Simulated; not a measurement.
**CdSe: computed properties**

These are results of DFT PBE, scalar-relativistic, plane waves, PAW, not measurements.

Plane waves to 420 eV, a k mesh through Γ of 4×6×4 on the computed 8-atom cell and Gaussian smearing (0.02 eV); no spin polarisation.

The structure is relaxed at this level of theory with its symmetry kept, and needn't be the ground state of this composition.

```xyz
8
Lattice="8.1699 0.0000 0.0000 0.0000 4.5061 0.0000 0.0000 0.0000 7.4777" Properties=species:S:1:pos:R:3 pbc="T T T"
Cd    1.3006    1.1265    4.4943
Cd    2.7843    3.3796    0.7554
Cd    5.3855    1.1265    6.7223
Cd    6.8693    3.3796    2.9834
Se    6.7195    1.1265    4.4573
Se    5.5354    3.3796    0.7185
Se    2.6345    1.1265    6.7592
Se    1.4504    3.3796    3.0204
```

| Item | Value |
| --- | --- |
| Space group | Pnma (No. 62) |
| Volume per atom | 34.41 Å³ |
| Formation energy from the elements' standard states (uncorrected) | -0.557 eV/atom |
| Kohn–Sham band gap | 0.75 eV |
| Orbital (Löwdin) character of the top 1 eV of the valence band | Se 4p 92 % |
| Orbital (Löwdin) character of the lowest 1 eV of the conduction band | Cd 5s 57 %, Se 4p 26 %, Se 4s 14 % |
| Bader charge by site (e) | Cd (4 in the cell) 0.74, Se (4 in the cell) -0.74 |

The cell was found from a structure generator's guess, not taken from experiment. Kohn–Sham gaps at this level usually fall short of measured ones. Löwdin shares on free-atom orbitals overweight diffuse shells in the empty bands.

Wall times with 8 atoms in the input, where recorded: PBE cell relaxation, 51 s; PBE single point, 2.9 min. They ran on one thread of AMD EPYC 9R14 (Zen 4). Launch command: `dft run input.yaml --threads 1 --pin off --max-ram 2560MiB --backend cpu --events-out ev --progress --plain --runs-dir out`. The times give a sense of scale, and aren't a controlled comparison. The hosts were shared, so the times are rough. The program was a development build.
